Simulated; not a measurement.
# TiTe: settings compared

Run with:

```bash
dft run input.yaml --threads 1 --pin off --max-ram 2560MiB --backend cpu --events-out ev --progress --plain --runs-dir out
```

The input file (plane waves):

```yaml
crystal:
  lattice:
    - [5.97410332, 2.98705166, 2.98705166]
    - [2.98705166, 5.97410332, 2.98705166]
    - [2.98705166, 2.98705166, 5.97410332]
  atoms:
    - { symbol: Ti, position: [0.0, 0.0, 0.0], spin: 1.8 }
    - { symbol: Ti, position: [0.5, 0.5, 0.5], spin: -1.8 }
    - { symbol: Te, position: [0.25, 0.25, 0.25] }
    - { symbol: Te, position: [0.75, 0.75, 0.75] }
kpoints:
  mp_grid: { grid: [5, 5, 5], shift: [0, 0, 0] }
magnetization:
  spin_polarized: true
scf:
  occupations: { method: fermi_dirac }
hamiltonian:
  pseudopotentials: { kind: paw }
  xc: pbe
  hubbard:
    projectors: all-electron-ortho-atomic
    sites: [{ species: Ti, l: d, u_eff: 4.99 }]
basis:
  ecutwfc: 420
output:
  forces: true
  stress: true
  eigenvalues: true
```

Origin of the cell: a known structure type with other elements, at an estimated volume, so it need not be a known compound.

The smearing width isn't typed, so it takes its default of 0.1 eV.

Output of this run (shortened):

```
SCF iter   1: F=—  HF=-18951.702330 eV  Δρ=1.84e-2  dr2=2.58e-1  dr2_m=2.35e-1  M=0.000 μB ∫|m|=4.331 μB
SCF iter   2: F=—  HF=-18952.812349 eV  Δρ=1.04e-2  dr2=1.55e-1  dr2_m=1.96e-2  M=0.000 μB ∫|m|=4.635 μB
SCF iter   3: F=—  HF=-18953.380892 eV  Δρ=5.49e-3  dr2=5.18e-2  dr2_m=4.77e-3  M=0.000 μB ∫|m|=4.691 μB
SCF iter   4: F=—  HF=-18953.752633 eV  Δρ=5.13e-3  dr2=2.24e-2  dr2_m=1.16e-2  M=0.000 μB ∫|m|=4.699 μB  defer=2
SCF iter   5: F=—  HF=-18954.153717 eV  Δρ=1.17e-2  dr2=1.33e-1  dr2_m=4.89e-2  M=0.000 μB ∫|m|=4.651 μB  defer=7
[… 13 lines left out …]
SCF iter  19: F=—  HF=-18956.494365 eV  Δρ=1.41e-4  dr2=1.04e-4  dr2_m=3.02e-6  M=0.000 μB ∫|m|=4.213 μB
SCF iter  20: F=—  HF=-18956.494385 eV  Δρ=4.13e-5  dr2=1.27e-5  dr2_m=6.65e-8  M=0.000 μB ∫|m|=4.213 μB
SCF iter  21: F=—  HF=-18956.494388 eV  Δρ=1.92e-5  dr2=1.56e-6  dr2_m=1.93e-8  M=0.000 μB ∫|m|=4.214 μB
SCF iter  22: F=—  HF=-18956.494388 eV  Δρ=7.43e-6  dr2=1.35e-7  dr2_m=1.56e-8  M=0.000 μB ∫|m|=4.214 μB
SCF iter  23: F=-18956.494388 eV  HF=-18956.494388 eV  Δρ=2.06e-6  dr2=1.83e-8  dr2_m=4.78e-10  M=0.000 μB ∫|m|=4.214 μB
SCF 2 converged in 4 iterations: F = -18956.494388 eV  dr2 = 4.90e-9
SCF converged after 23 iterations
Magnetization: 0.0000 μB (28.0000 up, 28.0000 down)
Absolute magnetization: 4.2133 μB (∫|ρ↑−ρ↓|, with the PAW one-centre terms)
Spin contamination: 2.0144 ħ² per cell (⟨S²⟩ above its minimum at these occupations)
Per-site moments (μB) at R_I (Å): [(1.752417, 1.232159), (-1.752417, 1.232159), (-7.278e-18, 1.232159), (-9.803e-18, 1.232159)]
Free energy (F): -18956.494388 eV
Harris-Foulkes:  -18956.494388 eV  (|F-HF|=1.52e-9)
Internal energy: -18956.494386 eV  (E = F + TS)
E sigma→0 (E₀):  -18956.494387 eV
Entropy (-TS):   -0.000002 eV (-0.000 meV/atom)
Fermi energy:    10.703138 eV
--- Per-component energies (eV) ---
  E_band       = -875.524549
  E_kinetic    = 904.078053
  E_local      = -4327.557603  (includes V_loc(G=0)·N_el)
  E_nonlocal   = -592.686774
  E_hartree    = 2353.935137
  E_xc         = -442.187375
  E_vxc        = -450.286156  (∫ρ·V_xc dr)
  E_hubbard    = 2.767622  (on-site DFT+U / exact-exchange correction)
  E_vhub       = -7.301757  (the Hubbard potential's part of the band-sum identity)
  E_paw        = -11425.778517  (= ΣΔE_a)
  E_vpaw       = -1109.641875  (= ΣTr[D̂ρ^β])
  E_aug_tail   = -0.000139  (compensation charges beyond the density's cutoff)
  E_ewald      = -5429.064789
  E_smearing   = -0.000002  (= −TS)
[… 3 lines left out …]
  atom   1  Ti     0.000000    -0.000000     0.000000
  atom   2  Ti    -0.000000    -0.000000    -0.000000
  atom   3  Te    -0.000000    -0.000000    -0.000000
  atom   4  Te     0.000000     0.000000     0.000000
  max |Σ_I F_I| component: 0.0 eV/Å
--- Stress (GPa, compression-positive) ---
        3.909351      -0.455524      -0.455524
       -0.455524       3.909351      -0.455524
       -0.455524      -0.455524       3.909351
  P = ⅓ Tr σ = 3.9094 GPa (39.094 kbar)
Occupation matrices written to <dir>
```

The same input was run again with these changes:

1. `basis.ecutwfc` 420 → "800 eV"
2. `scf.mixing.algorithm` default → msr1; `scf.mixing.beta` default → 0.3
3. `scf.n_extra_bands` default → 1
4. `hamiltonian.xc` pbe → b3-lyp; `scf.max_iter` default → 80

```tsv
run	end	SCF iterations	P (GPa)	max force component (eV/Å)	moment (μB)	ΔE(σ→0) (meV/atom)
base	converged	27	3.91	0.000	0.00	0
1	converged	28	3.91	0.000	0.00	-1.55
2	converged	27	3.91	0.000	0.00	0.00
3	converged	27	3.91	0.000	0.00	0.00
4	input refused	0	–	–	–	–
```

Energies are compared only where functional, datasets, charge and starting cell are the same.

Caveats of the base run: no spin-orbit coupling, though heavy elements are present; one start, so the magnetic state may not be the lowest.

Time of the base run: 41 s on 1 thread of Intel(R) Xeon(R) Platinum 8488C (Sapphire Rapids), with other jobs on the host, peak memory 1.1 GiB, from the program's own first density.
